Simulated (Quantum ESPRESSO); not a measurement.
Slab: MoS2, a slab with vacuum.

```
Mo S
1.0
     3.22000    0.00000    0.00000
    -1.61000    2.78860    0.00000
     0.00000    0.00000   20.00000
Mo S
1 2
Direct
  0.33333 0.66667 0.50000
  0.66667 0.33333 0.57800
  0.66667 0.33333 0.42200
```

- Program: Quantum ESPRESSO 7.5
- Task: phonons
- Functional: PBE
- Potentials or basis: GBRV 1.5 PBE
- Cutoff: 612 eV
- Density cutoff: 4898 eV
- k mesh: 10 × 10 × 1
- Occupations: fermi-dirac, width 0.05 eV
- Spin: no spin polarisation
- Mixing beta: 0.5
- Most SCF iterations: 120
- SCF threshold: 6e-10 Ry

The atoms were relaxed first, and the response was taken there.

```yaml
crystal:
  lattice:
    - [3.22000, 0.00000, 0.00000]
    - [-1.61000, 2.78860, 0.00000]
    - [0.00000, 0.00000, 20.00000]
  atoms:
    - { symbol: Mo, position: [0.33333, 0.66667, 0.50000] }
    - { symbol: S, position: [0.66667, 0.33333, 0.57752] }
    - { symbol: S, position: [0.66667, 0.33333, 0.42248] }
```

The first run showed a gap, so the response started from a second, tighter run with fixed occupations.

**Question.** Which infrared line is the strongest?

**Answer.** The E' mode at 368 cm⁻¹, with 1.1 (D/Å)²/amu summed over its components.

Optical modes at Γ, degenerate ones joined, polar ones without the macroscopic field:
```csv
cm⁻¹,components,symmetry,active in,"IR intensity, summed ((D/Å)²/amu)"
273,2,E'',Raman,0.00
368,2,E',IR and Raman,1.07
395,1,A'1,Raman,0.00
453,1,A''2,IR,0.01
```

Born effective charge tensors (e):
atom 1, Mo
```
-0.94  0.00  0.00
 0.00 -0.94  0.00
 0.00  0.00 -0.10
```
atom 2, S
```
0.47 0.00 0.00
0.00 0.47 0.00
0.00 0.00 0.05
```
atom 3, S
```
0.47 0.00 0.00
0.00 0.47 0.00
0.00 0.00 0.05
```

Caveat: the mesh is thin for the dielectric tensor, Born charges and intensities, which usually come out too large; on a mesh that holds Γ this program's dielectric tensor can be off by some percent beyond the error of the mesh.

Run time: the PBE phonon run behind this took 30 min of wall time on one thread of AMD EPYC 7R43 (Zen 3). The host was shared with other jobs.
